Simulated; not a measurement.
LaSb in the zincblende structure, relaxed with r2SCAN. It is cubic, F-43m (No. 216); conventional cell a = 7.274 Å, 48.11 Å³ an atom. La is surrounded by 4 Sb at 3.15 Å; Sb is surrounded by 4 La at 3.15 Å.

The axes x, y and z are those of this cell:
```
CELL_PARAMETERS angstrom
0.00000 3.63697 3.63697
3.63697 0.00000 3.63697
3.63697 3.63697 0.00000
ATOMIC_POSITIONS crystal
La 0.00000 0.00000 0.00000
Sb 0.25000 0.25000 0.25000
```

Unstrained: The PBE gap is direct at W: 1.310 eV. r2SCAN gives a direct gap of 1.539 eV at W. The HSE06 gap is direct at W: 1.837 eV. Meshes: PBE 6×6×6, r2SCAN 6×6×6, HSE06 4×4×4. Strains are changes of length per length. After each strain the atoms were relaxed again with r2SCAN within the symmetry that the strain leaves, so tilts or polar shifts that break it weren't tested; points keep the names that they have in the unstrained zone. Under uniaxial strain the other axes carry as much stress as the strained one: the cell is very soft in shear and may be mechanically unstable. The cell comes from a prototype generator: it can be a known phase or a hypothetical one. Spin polarisation is off.

(1) Estimate what isotropic -2.66 % on every length does to the gap.

(2) Apply uniaxial -0.49 % along z, other directions held. How far does the gap move, against the unstrained cell?

(3) One strain changed the r2SCAN stress by xx -1.32, yy -1.32, zz -1.32, xy -0.20, xz -0.20, yz -0.20 GPa (compression positive) and the gap by +0.020 eV (PBE), +0.015 eV (r2SCAN), +0.009 eV (HSE06). Which kind of strain was it, and roughly how large?

Answers

(1) PBE: the gap goes from 1.310 to 1.214 eV (-0.096 eV). r2SCAN: the gap goes from 1.539 to 1.442 eV (-0.097 eV). HSE06: the gap goes from 1.837 to 1.730 eV (-0.107 eV). The r2SCAN energy rises by 36.6 meV an atom.

(2) PBE: the gap goes from 1.310 to 1.295 eV (-0.015 eV). r2SCAN: the gap goes from 1.539 to 1.524 eV (-0.015 eV). HSE06: the gap goes from 1.837 to 1.821 eV (-0.016 eV). The r2SCAN energy rises by 0.2 meV an atom.

(3) Uniaxial +4.04 % along [111], other directions held. The pattern of the stress gives the kind; the size needs the stiffness, so it is an estimate.

Spin-orbit coupling is left out, which matters wherever the heavy atoms make up the band edges.

The meshes of the hybrids are coarse, so their gaps aren't converged to the digits shown.

Wall times with 2 atoms in the input: PBE single point (4 runs), 1.2 to 2.3 s each; r2SCAN single point (4 runs), 2.5 to 4.9 s each; HSE06 single point (4 runs), 34 to 67 s each. They ran on 4 threads of AMD EPYC (Zen 3) or Intel Xeon Platinum 8259CL (Skylake/Cascade Lake). Launch command of the longest: `dft run input.yaml --threads 4 --pin off --max-ram 4608MiB --backend cpu --events-out ev --progress --plain --runs-dir out`. Each time covers all that its run computed. The hosts were shared, so the times are rough. The program was a development build.
